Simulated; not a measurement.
**Equation of state of yttrium, dhcp**

Computed with DFT, PBE, plane waves (420 eV) with PAW, scalar-relativistic.

The cell is scaled uniformly from the relaxed one, with fractional coordinates and shape fixed. Energies are extrapolated to zero smearing, pressures are those at the given smearing. Magnetic state: spin not included.

| V (Å³/atom) | E − E₀ (meV/atom) | P (GPa) |
| --- | --- | --- |
| 28.708 | 61.5 | 6.01 |
| 30.013 | 24.4 | 3.65 |
| 31.318 | 4.9 | 1.67 |
| 32.623 | 0.2 | -0.01 |
| 33.928 | 8.0 | -1.42 |
| 35.233 | 26.3 | -2.63 |
| 36.538 | 53.6 | -3.66 |

Q: Fit a third-order Birch-Murnaghan equation.

A: V₀ = 32.43 Å³/atom, B₀ = 39 GPa, B₀′ = 3.2.

Time and hardware: 7 timed runs behind this (PBE equation of state) needed 7.9 to 16 s of wall time each (median 10 s), on one thread of Intel Xeon Platinum 8259CL (Skylake/Cascade Lake). Shared hosts; development build.
